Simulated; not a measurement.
MgZnO2 as one 4-atom ordering (R3m) on the zincblende lattice, relaxed with r2SCAN. Space group R3m (No. 160), trigonal; a = 3.228 Å, c = 15.709 Å in the conventional setting, 11.81 Å³ an atom. Mg has 4 O at 1.96–1.97 Å; Zn has 4 O at 1.97–1.98 Å; O has 3 Mg at 1.96 Å and 1 Zn at 1.97 Å; O has 1 Mg at 1.97 Å and 3 Zn at 1.98 Å.

```cif
data_structure
_symmetry_space_group_name_H-M 'R3m:H'
_symmetry_Int_Tables_number 160
_cell_length_a 3.2275
_cell_length_b 3.2275
_cell_length_c 15.7092
_cell_angle_alpha 90.000
_cell_angle_beta 90.000
_cell_angle_gamma 120.000
_cell_volume 141.72
loop_
_atom_site_label
_atom_site_type_symbol
_atom_site_symmetry_multiplicity
_atom_site_Wyckoff_symbol
_atom_site_fract_x
_atom_site_fract_y
_atom_site_fract_z
_atom_site_occupancy
Mg1 Mg 3 a 0.66667 0.33333 0.33209 1
Zn1 Zn 3 a 0.33333 0.66667 0.16745 1
O1 O 3 a 0.33333 0.66667 0.29283 1
O2 O 3 a 0.00000 0.00000 0.12430 1
```

4 runs of a plane-wave code on this cell differ in the functional (and in the settings that go with it). Levels are in eV from each run's valence top; v1 is the last filled band, c1 the first empty one.

Run A, mean stress +4.9 GPa (compression positive):
```
point     v5     v3     v1    c1    c2     c3
    Γ  -1.24  -0.25   0.00  1.72  7.06   8.51
    T  -1.44  -1.23  -0.04  3.76  4.89  11.47
   H₂  -3.37  -1.88  -1.27  7.26  7.40   8.45
```

Run B, mean stress +0.8 GPa (compression positive):
```
point     v5     v3     v1    c1    c2     c3
    Γ  -1.29  -0.27   0.00  3.41  8.94  10.52
    T  -1.67  -1.27  -0.05  5.55  6.60  13.52
   H₂  -3.54  -2.09  -1.33  9.06  9.18  10.65
```

Run C, mean stress +0.7 GPa (compression positive):
```
point     v5     v3     v1    c1    c2     c3
    Γ  -1.30  -0.27   0.00  4.11  9.68  11.28
    T  -1.69  -1.28  -0.05  6.29  7.34  14.28
   H₂  -3.57  -2.12  -1.35  9.80  9.93  11.41
```

Run D, mean stress 0.0 GPa (compression positive):
```
point     v5     v3     v1    c1    c2     c3
    Γ  -1.33  -0.27   0.00  2.22  7.74   9.18
    T  -1.45  -1.32  -0.04  4.25  5.45  12.27
   H₂  -3.43  -1.91  -1.31  7.86  7.96   9.19
```

Q: Match the runs to PBE, r2SCAN, HSE06, PBE0.

A: A is PBE, B is HSE06, C is PBE0, D is r2SCAN. In order of the gap: PBE 1.72, r2SCAN 2.22, HSE06 3.41, PBE0 4.11 eV. The stress vanishes for r2SCAN, which relaxed the cell.

Simulation only: spin-unpolarised, and no claim that this is the phase found in nature.

The stress of a hybrid is loosely converged in these runs.

Wall time of the runs with 4 atoms in the input: PBE band structure, 7.8 s; r2SCAN single point, 19 s; r2SCAN relaxation, 35 s; PBE relaxation, 64 s; PBE0 single point, 1.8 min; HSE06 single point, 1.9 min. They ran on 2 threads of Arm Neoverse V2. Launch command: `dft run input.yaml --threads 2 --pin off --max-ram 2211MiB --backend cpu --events-out ev --progress --plain --runs-dir out`. The times give a sense of scale, and aren't a controlled comparison. The hosts were shared with other jobs. The program was a development build.
